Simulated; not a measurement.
# Li, omega (AlB2-type): geometry optimisation

The calculation used DFT, PBEsol, plane waves (420 eV) with PAW, scalar-relativistic. The PAW files were generated under PBE, with cores re-solved for the functional.

k-point mesh 7×7×10, Fermi-Dirac smearing 0.1 eV, no spin polarisation. Cell and atoms relax.

Starting structure:

```yaml
crystal:
  lattice:
    - [4.9612054717, 0.0, 0.0]
    - [-2.4806027358, 4.2965299719, 0.0]
    - [0.0, 0.0, 3.0412189541]
  atoms:
    - { symbol: Li, position: [0.0, 0.0, 0.0] }
    - { symbol: Li, position: [0.3333333333, 0.6666666667, 0.5] }
    - { symbol: Li, position: [0.6666666667, 0.3333333333, 0.5] }
hamiltonian:
  xc: pbesol
  pseudopotentials:
    kind: paw
    paw:
      Li: "pseudopotentials/Li.paw"
basis:
  ecutwfc: 420
  fft_grid_basis: typed
kpoints:
  mp_grid: { grid: [7, 7, 10], shift: [0, 0, 0] }
magnetization:
  spin_polarized: false
scf:
  occupations: { method: fermi_dirac, width: 0.1 }
relax:
  max_steps: 60
  f_tol: 0.01
  cell: {}
```

Problem. The pressure at the start is -0.7 GPa. By how much does the volume change?

Solution. From 21.61 to 20.23 Å³ per atom, -6.4 %. The final cell has a = 4.929 Å, c = 2.884 Å (c/a = 0.585).

Problem. How much energy does the relaxation gain?

Solution. 5.8 meV per atom.

Path of the relaxation (the plane waves are chosen anew near the end, which can shift the energy a little):

```json
{"step": "0", "E − E(final) (meV/atom)": "5.76", "V (Å³/atom)": "21.609", "P (GPa)": "-0.74", "max force (eV/Å)": "0.000"}
{"step": "1", "E − E(final) (meV/atom)": "1.64", "V (Å³/atom)": "20.917", "P (GPa)": "-0.39", "max force (eV/Å)": "0.000"}
{"step": "2", "E − E(final) (meV/atom)": "0.06", "V (Å³/atom)": "20.104", "P (GPa)": "0.09", "max force (eV/Å)": "0.000"}
{"step": "3", "E − E(final) (meV/atom)": "-0.04", "V (Å³/atom)": "20.227", "P (GPa)": "0.01", "max force (eV/Å)": "0.000"}
{"step": "4", "E − E(final) (meV/atom)": "0.00", "V (Å³/atom)": "20.227", "P (GPa)": "0.01", "max force (eV/Å)": "0.000"}
```

The PBEsol relaxation behind this (3 atoms in its input) took 3.2 s (wall time) on 2 threads of Arm Neoverse V2. Command: `dft run input.yaml --threads 2 --pin off --max-ram 5120MiB --backend cpu --events-out ev --progress --plain --runs-dir out`. The host was shared, and the program was a development build.
